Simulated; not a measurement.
Level of theory: DFT PBE, scalar-relativistic, plane waves, PAW. All cells share a 420 eV cutoff and Γ-centred k meshes spaced at most about 0.3 Å⁻¹ (about 0.25 or finer for metals, 2π included). No spin polarisation in the final relaxations.

All energies are static (0 K, no zero-point motion). All come from trial cells, and lower structures may exist.

Task: Which of these relaxed structures of Sb2O5 is the lowest in energy?
A.

Space group P4/mmm (No. 123). a = 8.952 Å, b = 8.952 Å, c = 3.858 Å, α = 90.00°, β = 90.00°, γ = 90.00°
| atom | site | symmetry | x | y | z |
| --- | --- | --- | --- | --- | --- |
| Sb | 4n | m2m. | 0.2136 | 0.5000 | 0.0000 |
| O | 4o | m2m. | 0.2325 | 0.5000 | 0.5000 |
| O | 2f | mmm. | 0.0000 | 0.5000 | 0.0000 |
| O | 4j | m.2m | 0.2988 | 0.2988 | 0.0000 |

B.

Space group P-62m (No. 189). a = 6.193 Å, b = 6.193 Å, c = 3.866 Å, α = 90.00°, β = 90.00°, γ = 120.00°
| atom | site | symmetry | x | y | z |
| --- | --- | --- | --- | --- | --- |
| Sb | 2d | -6.. | 0.3333 | 0.6667 | 0.5000 |
| O | 2c | -6.. | 0.3333 | 0.6667 | 0.0000 |
| O | 3g | m2m | 0.0000 | 0.3739 | 0.5000 |

Result: B. It has space group P-62m (No. 189); the next, A, with space group P4/mmm (No. 123), lies 25 meV/atom higher. Counting O atoms around Sb (those within 1.25 times the shortest such distance or 1.15 times the sum of covalent radii), the lowest and the next both have Sb 5.

These runs have no spin–orbit coupling, which can matter for Sb. Cells relaxed within their symmetry can be saddle points. The part of the Crystallography Open Database at hand lists Sb2O5 in space groups No. 15, 227; no cell shown has one of them. Some candidate types were left out of the draw beforehand, so a known form may be missing.

Timing: of two of the runs behind this (PBE cell relaxation; inputs of 7 to 14 atoms), the shorter took 63 s of wall time and the longer 4.7 min, on one thread of Arm Neoverse V1. Launch command: `dft run input.yaml --threads 1 --pin off --max-ram 2560MiB --backend cpu --events-out ev --progress --plain --runs-dir out`. The hosts were shared, so the times are rough. The program was a development build.
